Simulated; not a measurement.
**Structures of TlSi$_{3}$: which is lowest?**

Plane-wave DFT with scalar-relativistic PAW potentials, cutoff 420 eV, Γ-centred meshes chosen by cell and gap, Gaussian smearing with energies taken to zero width. Every cell was relaxed (cell and atoms) in a run of its own, within the symmetry of its start. Functional: PBE.

Relaxed structures (starts from databases or built by putting these elements on another compound's sites):
A. Pm-3n, 8 atoms in the computed cell, a = 5.412 Å; sites (symmetry × multiplicity) Tl m-3. × 2, Si -4m.2 × 6; start: built
B. Cc, 8 atoms in the computed cell, a = 8.789 Å, b = 8.283 Å, c = 5.072 Å, β = 110.8°; sites (symmetry × multiplicity) Tl 1 × 4, Si 1 × 4 + 1 × 4 + 1 × 4; start: built
C. P6_3/mmc, 8 atoms in the computed cell, a = 6.985 Å, c = 4.230 Å; sites (symmetry × multiplicity) Tl -6m2 × 2, Si mm2 × 6; start: built

Rank them by energy. Could pressure change the order?

| structure | group | E − E(lowest) (meV/atom) | V (Å³/atom) | gap on mesh (eV) |
| --- | --- | --- | --- | --- |
| B | Cc | 0.0 | 21.57 | 0.00 |
| C | P6_3/mmc | 61 | 22.34 | 0.00 |
| A | Pm-3n | 433 | 19.82 | 0.00 |

B is lowest, 61 meV/atom under C. A is denser by 1.75 Å³/atom, so pressure favours it: ΔE/ΔV, with ΔE in eV and 1 eV/Å³ = 160.2 GPa, gives about 40 GPa for equal enthalpy if both cells were rigid; at such pressures compression changes ΔV much, so this is a scale only. Other structures may lie lower than all of these, and vibrations aren't counted.

Spin-orbit coupling is left out, which matters for the bands of heavy elements. For Tl, Pb and Bi spin-orbit coupling shifts energies too.

Time and hardware: 3 timed runs behind this (PBE cell relaxation; inputs of 8 atoms) took 46 s to 9.2 min of wall time each, on one thread of Arm Neoverse V2. Launch command: `dft run input.yaml --threads 1 --pin off --max-ram 2560MiB --backend cpu --events-out ev --progress --plain --runs-dir out`. The hosts were shared with other jobs. The program was a development build.
